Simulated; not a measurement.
Input and command of a plane-wave DFT calculation:

```yaml
crystal:
  lattice:
    - [3.8861240893, 0.0, 0.0]
    - [0.0, 3.8861240893, 0.0]
    - [0.0, 0.0, 30.0]
  atoms:
    - { symbol: Zn, position: [0.0, 0.0, 0.5] }
    - { symbol: Zn, position: [0.5, 0.5, 0.5] }
    - { symbol: O, position: [0.0, 0.5, 0.5179351388] }
    - { symbol: O, position: [0.5, 0.0, 0.4820648612] }
  periodic: [true, true, false]
basis:
  ecutwfc: 420
kpoints:
  mp_grid: { grid: [8, 8, 1] }
  band_path:
    path:
      - [0, 0, 0]
      - [0.5, 0, 0]
      - [0.5, 0.5, 0]
      - [0, 0.5, 0]
      - [0, 0, 0]
      - [0.5, 0.5, 0]
    npoints: 8
hamiltonian:
  xc: pbe
  dispersion: d3bj
scf:
  occupations: { method: gaussian, width: 0.02 }
output:
  forces: true
  stress: true
  eigenvalues: true
  write_density: true
  write_potential: true
  elf: true
  volumetric_format: npy
efield:
  axis: 3
  amplitude: -0.2
```

```bash
dft run input.yaml --threads 2 --pin off --max-ram 5120MiB --backend cpu --events-out ev --progress --plain --runs-dir out
```

Processor: Intel(R) Xeon(R) 6975P-C (Granite Rapids), 2 threads, on a host shared with other jobs.

Problem. Estimate time, memory and problem size.

Solution. About 9.8 s on 2 threads of Intel(R) Xeon(R) 6975P-C (Granite Rapids) (shared host), peak memory 0.67 GiB. It solves 22 bands at 15 k points (the mesh reduced by symmetry) with about 8949 plane waves, in 11 SCF iterations.
